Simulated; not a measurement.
# Structure optimisation: iridium, A15

Computed with DFT, r2SCAN, plane waves (500 eV) with PAW, scalar-relativistic. (PAW data from PBE, frozen cores regenerated.)

k-point mesh 5×5×5, Fermi-Dirac smearing 0.1 eV, no spin polarisation. Cell and atoms relax.

Starting structure:

```
Ir
1.0
     4.83734    0.00000    0.00000
     0.00000    4.83734    0.00000
     0.00000    0.00000    4.83734
Ir
8
Direct
  0.00000 0.00000 0.00000
  0.50000 0.50000 0.50000
  0.25000 0.00000 0.50000
  0.75000 0.00000 0.50000
  0.50000 0.25000 0.00000
  0.50000 0.75000 0.00000
  0.00000 0.50000 0.25000
  0.00000 0.50000 0.75000
```

**Question.** What cell does the relaxation end in?

**Answer.** Pm-3n with a = 4.909 Å; 14.79 Å³ per atom against 14.15 at the start (4.5 %).

**Question.** How much energy does the relaxation gain?

**Answer.** 31.7 meV per atom.

Path of the relaxation (the plane waves are chosen anew near the end, which can shift the energy a little):

```csv
step,E − E(final) (meV/atom),V (Å³/atom),P (GPa),max force (eV/Å)
0,31.73,14.149,16.60,0.000
1,1.47,14.896,-2.40,0.000
2,0.58,14.788,0.01,0.000
3,0.00,14.788,0.04,0.000
```

Cost: the r2SCAN relaxation behind this (8 atoms in its input) took 74 s (wall time) on 2 threads (processor not recorded). The program was a development build.
